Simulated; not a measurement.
Structure: a free-standing chair-type functionalised monolayer of CCHF, at its r2SCAN minimum. The sheet's in-plane cell has a = 2.556 Å, b = 2.556 Å (γ = 120.0°), and its outermost atoms lie 2.94 Å apart along the normal. C has 1 H at 1.10 Å and 3 C at 1.55 Å; C has 1 F at 1.36 Å and 3 C at 1.55 Å; H has 1 C at 1.10 Å; F has 1 C at 1.36 Å.

```xyz
4
Lattice="2.5556 0.0000 0.0000 -1.2778 2.2132 0.0000 0.0000 0.0000 29.2929" Properties=species:S:1:pos:R:3 pbc="T T F"
C     0.0000    1.4755   10.2634
C     1.2778    0.7377    9.7883
H     0.0000    1.4755   11.3617
F     1.2778    0.7377    8.4238
```
The sheet repeats along a and b alone.

4 runs of a PAW code on this cell differ in the functional (and in the settings that go with it). Levels are in eV from each run's valence top; v1 is the last filled band, c1 the first empty one.

Run A, mean stress -0.4 N/m (compression positive):
```
point     v2     v1     c1     c2
    Γ   0.00   0.00   7.78   8.56
    M  -4.87  -3.20  15.00  15.43
    K  -6.18  -4.37  17.24  17.56
```

Run B, mean stress -0.7 N/m (compression positive):
```
point     v2     v1    c1    c2
    Γ   0.00   0.00  3.79  4.62
    M  -3.57  -1.96  7.76  8.23
    K  -3.95  -2.92  9.75  9.89
```

Run C, mean stress -2.9 N/m (compression positive):
```
point     v2     v1    c1    c2
    Γ   0.00   0.00  2.61  4.01
    M  -3.17  -1.61  6.15  6.79
    K  -3.50  -2.49  8.02  8.15
```

Run D, mean stress 0.0 N/m (compression positive):
```
point     v2     v1    c1    c2
    Γ   0.00   0.00  3.18  4.14
    M  -3.40  -1.80  6.89  7.42
    K  -3.70  -2.74  8.81  9.09
```

Q: Match the runs to LDA, r2SCAN, r2SCANh, Hartree-Fock.

A: A is Hartree-Fock, B is r2SCANh, C is LDA, D is r2SCAN. In order of the gap: LDA 2.61, r2SCAN 3.18, r2SCANh 3.79, Hartree-Fock 7.78 eV. The stress vanishes for r2SCAN, which relaxed the cell.

The calculation is spin-unpolarised, and the structure need not be a phase that has been made.

The program warns that its thresholds are loose for a hybrid's stress.

The meshes of the hybrids are coarse, so their gaps aren't converged to the digits shown.

For some runs the program warns that the potential is rough where the density is thin, which bears on empty states near the vacuum.

Time and hardware: 7 timed runs behind this (inputs of 4 atoms) needed 3.6 s to 3 min of wall time each (median 21 s), on 4 threads of Arm Neoverse N1. Of these: LDA single point, 3.6 s; r2SCAN single point, 8.2 s; r2SCAN relaxation, 27 s; r2SCANh single point, 3 min. Launch command: `dft run input.yaml --threads 4 --pin off --max-ram 5529MiB --backend cpu --events-out ev --progress --plain --runs-dir out`. Each time covers all that its run computed. The hosts were shared, so the times are rough. The program was a development build.
